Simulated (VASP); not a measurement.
Wanted: the native input for a VASP 6.6.1 run.

```
Task                   : single point
Functional             : PBE
Dispersion             : D3(BJ)
Potentials or basis    : VASP PAW PBE potentials, release 64 (Pb_d, O)
Cutoff                 : 520 eV
k mesh                 : 6 × 6 × 1
Occupations            : gaussian, width 0.1 eV
Spin                   : no spin polarisation
Dipole correction      : yes
Further INCAR settings : ALGO = Fast; EDIFF = 1e-06; NBANDS = 28
```

The structure of PbO lies in POSCAR:

```
PbO
1.0
    3.6960000000      0.0000000000      0.0000000000
    0.0000000000      3.3152000000      0.0000000000
    0.0000000000      0.0000000000     30.0000000000
Pb O
2 2
Direct
    0.0600000000      0.2500000000      0.5410666667
    0.5600000000      0.7500000000      0.4589333333
    0.5000000000      0.7500000000      0.5336000000
    0.0000000000      0.2500000000      0.4664000000
```

The cell was built by a generator and needn't be a form met in nature.

The input as run:

INCAR

```
PREC = Accurate
ENCUT = 520
EDIFF = 1E-6
ISMEAR = 0
SIGMA = 0.1
LREAL = F
LASPH = T
NELM = 100
ALGO = Fast
ISIF = 2
LWAVE = F
LCHARG = F
LDIPOL = T
IDIPOL = 3
DIPOL = 0.5 0.5 0.500
GGA = PE
IVDW = 12
NBANDS = 28
```

KPOINTS

```
regular mesh
0
Gamma
  6 6 1
```

Potentials or basis: VASP PAW PBE potentials, release 64 (Pb_d, O).

Launch:

```bash
$ cat potpaw_PBE.64/Pb_d/POTCAR potpaw_PBE.64/O/POTCAR > POTCAR
$ mpirun -np 1 vasp_std > vasp.out
```

It gave:

| Quantity | Value |
| --- | --- |
| Largest force | 1.852 eV/Å |
| Band gap on the k mesh | 1.57 eV, indirect (least direct gap 1.58 eV) |
| Dispersion energy per atom | -0.176 eV |

Caveat: spin-orbit coupling is left out, which as a rule narrows the gap of such compounds by several tenths of an eV.

Wall time 3.1 min on 1 thread of AMD EPYC 9R45 96-Core Processor (Zen 5) (shared host), peak memory 0.47 GiB.
